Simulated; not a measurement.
# LaCuSeO (distorted structure): how the settings move a single-point run

How sensitive is a single-point run of LaCuSeO (distorted structure) to its settings? A reference run comes first, then three runs with altered input.

Method: reference: DFT r2SCAN+U, plane waves, PAW, scalar-relativistic, collinear spin.

1 further run of the same task is left out (it didn't finish).

## (1) The starting structure

It takes space group P1 (No. 1, triclinic). The conventional cell has a = 3.916 Å, b = 4.060 Å, c = 9.186 Å, α = 89.40°, β = 88.37°, γ = 89.06°. Around Cu (site symmetry 1) lie 4 Se at 2.14 to 2.74 Å and 2 Cu at 2.72 to 2.73 Å. Cu (site symmetry 1) is surrounded by 4 Se at 2.32 to 2.69 Å. La (site symmetry 1) has 3 O at 2.23 to 2.50 Å as nearest neighbours. La (site symmetry 1) is surrounded by 4 O at 2.19 to 2.58 Å. Around Se (site symmetry 1) lie 4 Cu at 2.14 to 2.74 Å. Around Se (site symmetry 1) lie 4 Cu at 2.54 to 2.73 Å. O (site symmetry 1) has 3 La at 2.19 to 2.27 Å as nearest neighbours. O (site symmetry 1) is surrounded by 4 La at 2.27 to 2.58 Å.

Structure file:

```xyz
8
Lattice="3.9154 0.0324 0.0580 0.0324 4.0594 0.0216 0.1255 0.0467 9.1848" Properties=species:S:1:pos:R:3 pbc="T T T"
Cu    1.1409    2.8507    4.6659
Cu    3.1089    0.9796    4.6125
La    1.1032    0.7287    1.2686
La    2.9865    3.2061    7.9179
Se    1.2513    1.1757    5.9903
Se    2.9993    2.9600    2.9333
O     0.9673    3.2319    8.9544
O     3.0658    1.3544    9.2268
```

## (2) The reference run

input.yaml

```yaml
crystal:
  lattice:
    - [3.915448, 0.032413, 0.058027]
    - [0.032413, 4.059426, 0.021599]
    - [0.125518, 0.046721, 9.18479]
  atoms:
    - { symbol: Cu, position: [0.269456, 0.694288, 0.504672] }
    - { symbol: Cu, position: [0.776195, 0.229392, 0.496741] }
    - { symbol: La, position: [0.27593, 0.175732, 0.135958] }
    - { symbol: La, position: [0.728922, 0.774117, 0.855645] }
    - { symbol: Se, position: [0.29643, 0.279788, 0.649665] }
    - { symbol: Se, position: [0.750023, 0.719584, 0.312937] }
    - { symbol: O, position: [0.209411, 0.783282, 0.971753] }
    - { symbol: O, position: [0.748352, 0.316162, 0.9991] }
kpoints:
  mp_grid: { grid: [5, 5, 2], shift: [0.5, 0.0, 0.0] }
magnetization:
  spin_polarized: true
scf:
  occupations: { method: fermi_dirac }
hamiltonian:
  pseudopotentials: { kind: paw }
  xc: r2scan
  hubbard: { projectors: atomic, sites: [{ species: Cu, l: d, u_eff: 3.91 }] }
basis:
  ecutwfc: 500
output:
  forces: true
  stress: true
  eigenvalues: true
  write_density: true
  write_potential: true
  elf: true
  volumetric_format: npy
```

Run with:

```console
dft run input.yaml --threads 1 --pin off --max-ram 2560MiB --backend cpu --events-out ev --progress --plain --runs-dir out
```

What it wrote, shortened:

```text
Warning: RAYON_NUM_THREADS=1 ignored (pool sized by the plan → 1); use --threads N
[...]
Pseudopotentials: kind: paw
Pseudopotential: Cu, paw, valence charge 19, recommended cutoff 500 eV (meta_gga), Cu.paw
Pseudopotential: La, paw, valence charge 11, recommended cutoff 500 eV (meta_gga), La.paw
Pseudopotential: Se, paw, valence charge 16, recommended cutoff 500 eV (meta_gga), Se.paw
Pseudopotential: O, paw, valence charge 6, recommended cutoff 500 eV (meta_gga), O.paw
Functional definition: r2SCAN
[...]
Crystal: 8 atoms, lattice volume = 145.944 Å³
Basis set: ecut = 500 eV, 3715 PW (Γ), exchange–correlation on 120×120×288 points (64 copies of the dense FFT grid, shifted against one another)
Bands: 63, of which v1, the nominal top of the filled ones, is band 52 counted from 1 (51 counted from 0)
Symmetry: 1 space group operations
Space group: P1 (ITA 1), of the structure as read, at distance tolerance 5.3e-5 Å
k-points: 26 of 50 (time reversal used)
[...]
SCF iter   1: F=—  HF=-37896.404347 eV  |F-HF|=—  |Δ(HF+E_count)|=         —  Δρ=2.51e-2 (↑2.51e-2 ↓2.51e-2)  dr2=4.48e0  dr2_τ=1.94e-2  dr2_m=0.00e0  M=0.000 μB ∫|m|=0.000 μB  β_m=0.30  ethr=3.10e-3  ⟨swp⟩=6.4  Hψ=5666  notcnv=0
[...]
spin=Collinear: Resta preconditioning applied to the charge; magnetization (m = ρ↑ − ρ↓) channel mixes plain (no charge-response kernel on spin).
[...]
SCF iter  14: F=-37896.011853 eV  HF=-37896.011853 eV  |F-HF|=5.94e-9  |Δ(HF+E_count)|=   1.34e-7  Δρ=3.26e-6 (↑3.26e-6 ↓3.26e-6)  dr2=5.08e-8  dr2_τ=1.13e-9  dr2_m=0.00e0  M=0.000 μB ∫|m|=0.000 μB  ethr=9.62e-11  ⟨swp⟩=7.9  Hψ=12056  notcnv=0
[...]
SCF converged after 14 iterations
Magnetization: 0.0000 μB (52.0000 up, 52.0000 down)
Absolute magnetization: 0.0000 μB (∫|ρ↑−ρ↓|)
Spin contamination: 0.0000 ħ² per cell (⟨S²⟩ above its minimum at these occupations)
Per-site moments (μB) at R_I (Å): [(0.0, 0.8819822095986496), (0.0, 0.9574806932600102), (0.0, 0.919398723241534), (0.0, 0.9034511804981875), (0.0, 0.8819822095986496), (0.0, 1.0490408054983351), (0.0, 0.9034511804981875), (0.0, 0.9359426663228656)]
Free energy (F): -37896.011853 eV
[...]
E sigma→0 (E₀):  -37896.011851 eV
Entropy (-TS):   -0.000004 eV (-0.000 meV/atom)
Fermi energy:    12.487364 eV
[...]
--- Forces (eV/Å), atoms counted from 1 ---
  atom   1  Cu    -0.20391189     1.96438651    -1.51585629
  atom   2  Cu     0.55475256    -0.26711268    -0.51885321
  atom   3  La    -1.05693014     1.97651950     0.25252585
  atom   4  La     0.24907326     0.03331175    -1.40120125
  atom   5  Se    -0.83621558    -1.97193121     1.75214061
  atom   6  Se     0.34378862     0.14007365     0.42282416
  atom   7  O      1.24486605    -0.04215705     0.89257703
  atom   8  O     -0.29538581    -1.83312906     0.11587275
[...]
--- Stress (GPa, compression-positive) ---
        7.838235      -0.939872      -2.739407
       -0.939872       4.579545      -1.619789
       -2.739408      -1.619790       3.773141
  P = ⅓ Tr σ = 5.3970 GPa (53.970 kbar)
--- Band table (eV; the first three rows and the last of 52) ---
[...]
Occupation matrices written to <dir>
```

Wall time 58 s (1 thread of Intel Xeon 6975P-C (Granite Rapids), shared host); peak memory 1.1 GiB.

## (3) Changing settings: xc_grid 3

Edit input.yaml of step 2 so:

```diff
@@ -26,2 +26,3 @@
   ecutwfc: 500
+  xc_grid: 3
 output:
@@ -30,5 +31 @@
   eigenvalues: true
-  write_density: true
-  write_potential: true
-  elf: true
-  volumetric_format: npy
```

Run with:

```console
dft run input.yaml --threads 1 --pin off --max-ram 2560MiB --backend cpu --events-out ev --progress --plain --runs-dir out
```

What it wrote, shortened:

```text
Warning: RAYON_NUM_THREADS=1 ignored (pool sized by the plan → 1); use --threads N
[...]
[... 6 set-up lines as earlier in the session ...]
[...]
Crystal: 8 atoms, lattice volume = 145.944 Å³
Basis set: ecut = 500 eV, 3715 PW (Γ), exchange–correlation on 90×90×216 points (27 copies of the dense FFT grid, shifted against one another)
Bands: 63, of which v1, the nominal top of the filled ones, is band 52 counted from 1 (51 counted from 0)
[... 1 set-up line as earlier in the session ...]
[...]
Free energy (F): -37896.011852 eV
[...]
E sigma→0 (E₀):  -37896.011850 eV
Entropy (-TS):   -0.000004 eV (-0.000 meV/atom)
Fermi energy:    12.487364 eV
[...]
--- Forces (eV/Å), atoms counted from 1 ---
  atom   1  Cu    -0.20391197     1.96438758    -1.51585576
  atom   2  Cu     0.55475270    -0.26711230    -0.51885135
  atom   3  La    -1.05692938     1.97651680     0.25252741
  atom   4  La     0.24907548     0.03331658    -1.40119933
  atom   5  Se    -0.83621875    -1.97193682     1.75214070
  atom   6  Se     0.34378821     0.14007782     0.42282548
  atom   7  O      1.24488018    -0.04213999     0.89256824
  atom   8  O     -0.29540132    -1.83316639     0.11583357
[...]
--- Stress (GPa, compression-positive) ---
        7.838254      -0.939869      -2.739407
       -0.939869       4.579542      -1.619799
       -2.739408      -1.619800       3.773146
  P = ⅓ Tr σ = 5.3970 GPa (53.970 kbar)
--- Band table (eV; the first three rows and the last of 52) ---
[...]
Occupation matrices written to <dir>
```

Run time: 47 s. Hardware: 1 thread of Intel Xeon 6975P-C (Granite Rapids), shared host; peak memory 1 GiB.

Changing the numerical grids hardly moves the energy: 0.0 meV/atom.

## (4) Changed: dispersion d3bjatm

Edit input.yaml of step 2 so:

```diff
@@ -24,2 +24,3 @@
   hubbard: { projectors: atomic, sites: [{ species: Cu, l: d, u_eff: 3.91 }] }
+  dispersion: d3bjatm
 basis:
@@ -30,5 +31 @@
   eigenvalues: true
-  write_density: true
-  write_potential: true
-  elf: true
-  volumetric_format: npy
```

Run with:

```console
dft run input.yaml --threads 1 --pin off --max-ram 2560MiB --backend cpu --events-out ev --progress --plain --runs-dir out
```

What it wrote, shortened:

```text
Warning: RAYON_NUM_THREADS=1 ignored (pool sized by the plan → 1); use --threads N
[...]
[... 6 set-up lines as earlier in the session ...]
[...]
Crystal: 8 atoms, lattice volume = 145.944 Å³
Basis set: ecut = 500 eV, 3715 PW (Γ), exchange–correlation on 120×120×288 points (64 copies of the dense FFT grid, shifted against one another)
Bands: 63, of which v1, the nominal top of the filled ones, is band 52 counted from 1 (51 counted from 0)
[... 1 set-up line as earlier in the session ...]
[...]
Free energy (F): -37897.202290 eV
[...]
E sigma→0 (E₀):  -37897.202288 eV
Entropy (-TS):   -0.000004 eV (-0.000 meV/atom)
Fermi energy:    12.487364 eV
[...]
--- Forces (eV/Å), atoms counted from 1 ---
  atom   1  Cu    -0.20348127     1.96439073    -1.51574792
  atom   2  Cu     0.55428742    -0.26667774    -0.51850465
  atom   3  La    -1.05730036     1.97688793     0.25557249
  atom   4  La     0.24913637     0.03290875    -1.40460295
  atom   5  Se    -0.83589170    -1.97235129     1.74596936
  atom   6  Se     0.34382273     0.14051747     0.43030873
  atom   7  O      1.24518527    -0.04190747     0.89133907
  atom   8  O     -0.29572119    -1.83380694     0.11569820
[...]
--- Stress (GPa, compression-positive) ---
        6.710134      -0.940680      -2.744088
       -0.940680       3.452415      -1.620135
       -2.744089      -1.620135       2.655404
  P = ⅓ Tr σ = 4.2727 GPa (42.727 kbar)
--- Band table (eV; the first three rows and the last of 52) ---
[...]
Occupation matrices written to <dir>
```

Wall time 48 s (1 thread of Intel Xeon 6975P-C (Granite Rapids), shared host); peak memory 1.1 GiB.

The energy moves by -148.8 meV/atom, nearly all of it the dispersion term itself (-148.8 meV/atom); that offset belongs to the model and is no gain or loss of stability; the pressure goes from 5.4 to 4.3 GPa.

## (5) Changing settings: eigensolver.kind davidson, hubbard.sites [{species: La, l: f, u_eff: 1.0}], hubbard.double_counting amf, ecutwfc 450 eV, basis.precision f64, projectors left out

Edit input.yaml of step 2 so:

```diff
@@ -20,2 +20,3 @@
   occupations: { method: fermi_dirac }
+  eigensolver: { kind: davidson }
 hamiltonian:
@@ -23,5 +24,6 @@
   xc: r2scan
-  hubbard: { projectors: atomic, sites: [{ species: Cu, l: d, u_eff: 3.91 }] }
+  hubbard: { sites: [{ species: La, l: f, u_eff: 1.0 }], double_counting: amf }
 basis:
-  ecutwfc: 500
+  ecutwfc: "450 eV"
+  precision: f64
 output:
```

Run with:

```console
dft run input.yaml --threads 1 --pin off --max-ram 2560MiB --backend cpu --events-out ev --progress --plain --runs-dir out
```

What it wrote, shortened:

```text
Warning: basis.ecutwfc = 450 eV is below the records' recommended 500 eV, and the density's cutoff is lower with it unless basis.ecutrho_ratio is high enough to keep the records' density cutoff: compare with a run at a higher cutoff
Warning: RAYON_NUM_THREADS=1 ignored (pool sized by the plan → 1); use --threads N
Cu: projections on atomic orbitals take those of the free atom [Ne] 3s2 3p6 3d10 4s1, of charge +0.00 (hamiltonian.pseudopotentials.projection_atoms); the dataset's partial waves leave at most 2.0e-6 of an orbital's norm unspanned inside its sphere
La: projections on atomic orbitals take those of the free atom [Kr 4d10] 4f0 5s2 5p6 5d1 6s2, of charge +0.00 (hamiltonian.pseudopotentials.projection_atoms); the dataset's partial waves leave at most 1.9e-5 of an orbital's norm unspanned inside its sphere
[...]
Free energy (F): -37896.385185 eV
[...]
E sigma→0 (E₀):  -37896.385175 eV
Entropy (-TS):   -0.000019 eV (-0.002 meV/atom)
Fermi energy:    12.679151 eV
[...]
DFT+U double counting: amf (around mean field; hamiltonian.hubbard.double_counting)
--- Forces (eV/Å), atoms counted from 1 ---
  atom   1  Cu    -0.19130570     1.87409334    -1.45442952
  atom   2  Cu     0.53714455    -0.25378054    -0.47676698
  atom   3  La    -1.05684756     1.97160455     0.25146199
  atom   4  La     0.25055276     0.04010488    -1.42257634
  atom   5  Se    -0.82193864    -1.90114734     1.56020712
  atom   6  Se     0.33495478     0.13878502     0.52242656
  atom   7  O      1.24151701    -0.04276210     0.89497673
  atom   8  O     -0.29404036    -1.82686076     0.12466296
[...]
--- Stress (GPa, compression-positive) ---
        7.397371      -0.931474      -2.686158
       -0.931474       4.093252      -1.538250
       -2.686158      -1.538250       3.249574
  P = ⅓ Tr σ = 4.9134 GPa (49.134 kbar)
--- Band table (eV; the first three rows and the last of 52) ---
[...]
Occupation matrices written to <dir>
```

It took 82 s on 1 thread of Intel Xeon 6975P-C (Granite Rapids), shared host; peak memory 1.1 GiB.

Changing the solver, Hubbard U, cutoff and arithmetic precision moves the energy by -46.7 meV/atom, and the pressure goes from 5.4 to 4.9 GPa, the gap on the mesh goes from 2.48 to 2.17 eV and the largest force goes from 2.77 to 2.59 eV/Å. The U term adds an energy of its own, so the shift says nothing about which run is better. The log warns that the cutoff is under what these potentials recommend, so the shift holds truncation error. Cost: 15 SCF cycles against 14, 82 s against 58 s.

## (6) Side by side

```tsv
run	ending	energy change	pressure (GPa)	gap (eV)	force (eV/Å)	cycles	time
reference	converged	0	5.4	2.48	2.77	14	58 s
1: xc_grid 3	converged	0.0 meV/atom	5.4	2.48	2.77	14	47 s
2: dispersion d3bjatm	converged	-148.8 meV/atom (offset of the dispersion model)	4.3	2.48	2.76	14	48 s
3: eigensolver.kind davidson, hubbard.sites [{species: La, l: f, u_eff: 1.0}], hubbard.double_counting amf, ecutwfc 450 eV, basis.precision f64, projectors left out	converged	-46.7 meV/atom (U changed: no physical gain or loss)	4.9	2.17	2.59	15	82 s
```

Times don't compare one to one where runs were asked for different outputs or read a saved state (see the inputs); cycles may leave out searches for a lower state.

Residual by cycle in the longest SCF loop of each run; runs are numbered as in the table. The quantity is the density residual dr2, in eV.

```tsv
cycle	reference	run 1	run 2	run 3
1	4.48	4.48	4.48	3.95
2	1.58	1.58	1.58	1.67
4	0.492	0.492	0.492	0.344
5	0.211	0.211	0.211	0.27
6	0.101	0.101	0.101	0.229
7	0.0612	0.0612	0.0612	0.471
9	3.6e-4	3.6e-4	3.6e-4	0.0074
10	1.7e-4	1.7e-4	1.7e-4	0.00107
11	1.6e-5	1.6e-5	1.6e-5	1.1e-4
12	2.9e-6	2.9e-6	2.9e-6	1.9e-5
14	5.1e-8	5.1e-8	5.1e-8	2.2e-7
15	-	-	-	6.8e-8
```

«xc_grid 3» leaves the energy as it was. Run 3 ran under the cutoff that the potentials recommend, as the log warns, so basis error is mixed into its values. A changed U is a change of model: its shifts are not errors of convergence. The gap of the reference lacks spin-orbit coupling, though the cell holds La.

The reference has limits of its own: the cell is far from equilibrium (5 GPa, forces up to 2.8 eV/Å), so its values aren't those of the relaxed material; the structure is made up and not relaxed.
